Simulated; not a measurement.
**BeZn3Te4 (P-4m2)**

Level of theory: DFT PBE, scalar-relativistic, plane waves, PAW.

Cutoff 420 eV; k points 6×6×4 on the computed 8-atom cell (Γ-centred); Gaussian smearing, width 0.02 eV; no spin polarisation.

The structure is relaxed at this level of theory with its symmetry kept, and needn't be the ground state of this composition.

```
CELL_PARAMETERS angstrom
4.26973 0.00000 0.00000
0.00000 4.26973 0.00000
0.00000 0.00000 12.16196
ATOMIC_POSITIONS crystal
Be 0.50000 0.50000 0.50000
Zn 0.00000 0.00000 0.74016
Zn 0.00000 0.00000 0.25984
Zn 0.50000 0.50000 0.00000
Te 0.50000 0.00000 0.60914
Te 0.00000 0.50000 0.39086
Te 0.50000 0.00000 0.12999
Te 0.00000 0.50000 0.87001
```

| Quantity | Value |
| --- | --- |
| Space group | P-4m2 (No. 115) |
| Volume per atom | 27.71 Å³ |
| Formation energy from the elements' standard states (uncorrected) | -0.422 eV/atom |
| Kohn–Sham band gap | 1.51 eV |
| Orbital (Löwdin) character of the top 1 eV of the valence band | Te 5p 91 %, unprojected 5 % |
| Bader charge by site (e) | Be (1 in the cell) 1.46, Zn (2 in the cell) 0.52, Zn (1 in the cell) 0.52, Te (2 in the cell) -0.98, Te (2 in the cell) -0.52 |

Spin-orbit coupling is left out, which matters for the bands of heavy elements.

The cell was found from a structure generator's guess, not taken from experiment. Kohn–Sham gaps at this level usually fall short of measured ones.

Wall time of the runs with 8 atoms in the input, where recorded: PBE cell relaxation, 3.1 min; PBE single point, 5.1 min. They ran on one thread of Arm Neoverse V2. Launch command: `dft run input.yaml --threads 1 --pin off --max-ram 2560MiB --backend cpu --events-out ev --progress --plain --runs-dir out`. This isn't a like-for-like benchmark. The hosts were shared, so the times are rough. The program was a development build.
